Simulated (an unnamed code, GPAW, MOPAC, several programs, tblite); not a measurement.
Many methods on one cell: MoSSe (Janus 2H monolayer)

MoSSe (Janus 2H monolayer), relaxed with r2SCAN in the unnamed code, was computed with several methods. In-plane lattice: a = 3.250 Å, b = 3.250 Å, γ = 120.0°; thickness between the outer nuclei 3.21 Å. Around Mo lie 3 S at 2.41 Å and 3 Se at 2.52 Å; around S lie 3 Mo at 2.41 Å; around Se lie 3 Mo at 2.52 Å. All values are calculated for a non-magnetic cell, which may be hypothetical.

```cif
data_structure
_symmetry_space_group_name_H-M 'P 1'
_symmetry_Int_Tables_number 1
_cell_length_a 3.2501
_cell_length_b 3.2501
_cell_length_c 30.7751
_cell_angle_alpha 90.000
_cell_angle_beta 90.000
_cell_angle_gamma 120.000
_cell_volume 281.53
loop_
_atom_site_label
_atom_site_type_symbol
_atom_site_fract_x
_atom_site_fract_y
_atom_site_fract_z
_atom_site_occupancy
Mo1 Mo 0.33333 0.66667 0.29426 1
S1 S 0.66667 0.33333 0.34363 1
Se1 Se 0.66667 0.33333 0.23944 1
```
Periodic in the plane only; c spans the vacuum.

Gaps and times are for a single point on this cell. Times are rough, from shared hosts (Arm Neoverse V2), and each method has its own mesh and cell size. PM7 (MOPAC) and PM6 (MOPAC): levels, charges or heat of formation failed a check of plausibility, so no values are given. PM6 (MOPAC), PM7 (MOPAC), GFN1-xTB (tblite), GFN2-xTB (tblite) treat a cluster of cells at its zone centre, which samples few k points: where these miss a band edge, the gap comes out too large for that reason alone. Gaps from k meshes are read at a limited set of points (mesh, symmetry points, PBE's band edges), so each method's own least gap may be somewhat smaller. xTB and the PM methods were fitted mostly to molecules, and can miss a solid's gap by electronvolts. Minimal bases can be far off for gaps. GLLB-SC's gap includes the derivative discontinuity. d marks a direct gap, i an indirect one (no mark: not told apart), a dash a value that wasn't computed or didn't pass its checks.

```json
{"method": "GFN1-xTB (tblite)", "kind": "tight binding", "gap (eV)": "1.40", "atoms computed": "27"}
{"method": "GFN2-xTB (tblite)", "kind": "tight binding", "gap (eV)": "1.44", "atoms computed": "27"}
{"method": "light PBE (260 eV and a coarse mesh)", "kind": "light plane-wave", "gap (eV)": "1.50 i", "atoms computed": "3", "processor time": "3.7 s"}
{"method": "PM7 (MOPAC)", "kind": "semi-empirical", "gap (eV)": "–", "atoms computed": "27"}
{"method": "PM6 (MOPAC)", "kind": "semi-empirical", "gap (eV)": "–", "atoms computed": "27"}
{"method": "PBE", "kind": "semilocal", "gap (eV)": "1.50 i", "atoms computed": "3", "processor time": "14 s"}
{"method": "PBE/single zeta (GPAW)", "kind": "small basis", "gap (eV)": "1.11 i", "atoms computed": "3"}
{"method": "r2SCAN", "kind": "semilocal", "gap (eV)": "1.57 i", "atoms computed": "3", "processor time": "34 s"}
{"method": "GLLB-SC (GPAW)", "kind": "model potential", "gap (eV)": "2.10", "atoms computed": "3"}
```

Against r2SCAN (1.57 eV) and with closed or daggered gaps left aside, the nearest gap at the points sampled is that of PBE (-0.07 eV) and the farthest that of GLLB-SC (GPAW) (+0.53 eV). r2SCAN is only a yardstick of convenience: semilocal gaps usually lie below measured ones, which GLLB-SC and hybrids aim to mend.

The runs are scalar-relativistic, without spin-orbit coupling.
